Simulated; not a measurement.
Computed with an electronic-structure code, DFT PBE, scalar-relativistic, plane waves, PAW. All cells share a 420 eV cutoff and Γ-centred k meshes spaced about 0.3 Å⁻¹ or finer (0.25 for metals, 2π included). No spin polarisation.

Relaxed structures of HfTe₃W₃, with energies over the first row. Coordination counts Te atoms around Hf and W (those within 1.25 times the shortest such distance or 1.15 times the sum of covalent radii; a plus sign parts nearer from farther groups; a slash parts the counts of unlike sites).

| # | form | sites | V (Å³/atom) | coordination | ΔE (meV/atom) |
| --- | --- | --- | --- | --- | --- |
| 1 | P6_3/m | Hf 2d; Te 6h; W 6h | 21.3 | Hf 6+3, W 4 | 0 |
| 2 | P3m1 | Hf 1a; Te 1b, 1c, 1b; W 3d | 33.7 | Hf 3, W 3 | 188 |

A further structure, relaxed alike:

```yaml
crystal:
  lattice:
    - [4.78855, 0.00000, 0.00000]
    - [0.00000, 4.78855, 0.00000]
    - [0.00000, 0.00000, 7.98062]
  atoms:
    - { symbol: Hf, position: [0.50000, 0.50000, 0.01709] }
    - { symbol: Te, position: [0.50000, 0.50000, 0.63340] }
    - { symbol: Te, position: [0.50000, 0.00000, 0.21227] }
    - { symbol: Te, position: [0.00000, 0.50000, 0.21227] }
    - { symbol: W, position: [0.00000, 0.00000, 0.99032] }
    - { symbol: W, position: [0.50000, 0.00000, 0.83375] }
    - { symbol: W, position: [0.00000, 0.50000, 0.83375] }
```

Q: Where does it fall in the ranking, and at what energy?

A: It falls between rows 1 and 2, 121 meV/atom above row 1, with space group P4mm (No. 99) and 26.1 Å³/atom. Counting Te atoms around Hf and W, this cell has Hf 5, W 3/4 and row 1 has Hf 6+3, W 4. Around Hf lie 4 W at 2.81 Å, 4 Te at 2.86 Å, 1 Te at 3.06 Å and 4 W at 3.39 Å; Te on a site of symmetry 4mm is surrounded by 4 W at 2.88 Å and 1 Hf at 3.06 Å; around Te on a site of symmetry 2mm lie 2 Hf at 2.86 Å, 3 W at 2.98–3.02 Å and 4 Te at 3.39 Å; around W on a site of symmetry 4mm lie 4 W at 2.70 Å, 4 Te at 2.98 Å and 4 Hf at 3.39 Å; 1 more site not described.

Even the lowest cell shown lies +0.21 eV/atom against the elements' standard structures at this level. Weakly bound directions are ill-defined at this level, which has no dispersion term (P4mm, P3m1), and this can change margins and order among such cells. Spin–orbit coupling, which can matter for Hf, Te and W, is left out. Cells relaxed within their symmetry can be saddle points. Some structure types and database cells were kept out of the candidates from the start, so a known form may be missing.

Cost: 3 of the runs behind this (PBE cell relaxation; inputs of 7 to 14 atoms) needed 6.6 to 13 min of wall time each, on one thread of Intel Xeon at 2.5 GHz (Skylake/Cascade Lake). Launch command: `dft run input.yaml --threads 1 --pin off --max-ram 2560MiB --backend cpu --events-out ev --progress --plain --runs-dir out`. The hosts were shared, and the program was a development build.
